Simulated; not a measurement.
## TaTlS₂: reading a single point

```
Tl Ta S
1.0
     0.00248   -0.00240    6.22292
     3.90724   -3.90421    3.11452
     3.90490    3.90436   -3.11141
Tl Ta S
2 2 4
Cartesian
  3.9205 -3.8631 4.6738
  3.8845 3.8750 1.5724
  3.8976 0.0198 4.6970
  3.8992 -0.0092 1.5845
  5.1767 1.2689 3.1075
  2.6703 1.2531 -0.0392
  2.6566 -1.2339 3.1195
  5.1429 -1.1731 6.2768
```

Method: r2SCAN, no spin polarisation; PAW, plane waves to 500 eV, 4×3×3 (shifted by 0.5, 0, 0 steps) mesh, cold occupations (width 0.0113 eV), atoms fixed.

Q: Is it stable against the elements?

A: -0.63 eV an atom against the elements' usual phases (free molecules for gases, crystals otherwise, with no correction for O₂ or N₂), so it is bound against them; other compounds may still compete. Relaxing would lower it.

Q: What do density and ELF say about some of the short contacts?

A: Ta–S at 2.29 Å: least valence density 0.73 e/Å³ and ELF 0.32 there. Tl–Tl at 3.10 Å: least valence density 0.19 e/Å³ and ELF 0.21 there. Tl–S at 3.29 Å: least valence density 0.11 e/Å³ and ELF 0.10 there. Both are smooth PAW fields, read partly inside the augmentation spheres.

Q: Metal or insulator?

A: It is a metal, with about 4.4 states/eV a cell as the mean within 0.25 eV of the Fermi level, mostly Ta d (77 %).

Q: Which atom feels the largest force, and which way?

A: The largest is on S8: 1.37 eV/Å, components (0.84, -0.98, -0.47). It makes 157° with the line to a nearest neighbour, Ta4 at 2.29 Å, pointing away from it.

Q: Which element gives electrons and which takes them?

A: Bader charges in e: Ta +1.65, Tl +0.56, S -1.10. In the mean Ta gives up most and S takes most.

Q: What does the stress say?

A: The pressure is 3.1 GPa (compression positive), so with the atoms held at these fractions the cell would first expand; the forces are large, so a full relaxation may end otherwise. The principal stresses 1.6, 2.2, 5.7 GPa differ, so its shape would change too.

Origin: a known structure type with other elements, at an estimated volume, so it need not be a known compound. Caveats: many states at the Fermi level without spin polarisation, so a magnetic state may lie lower; the k mesh is coarse if the cell is a metal.

Cost: the run behind this (8 atoms in its input) took 74 s of wall time on one thread (processor not recorded). The program was a development build.
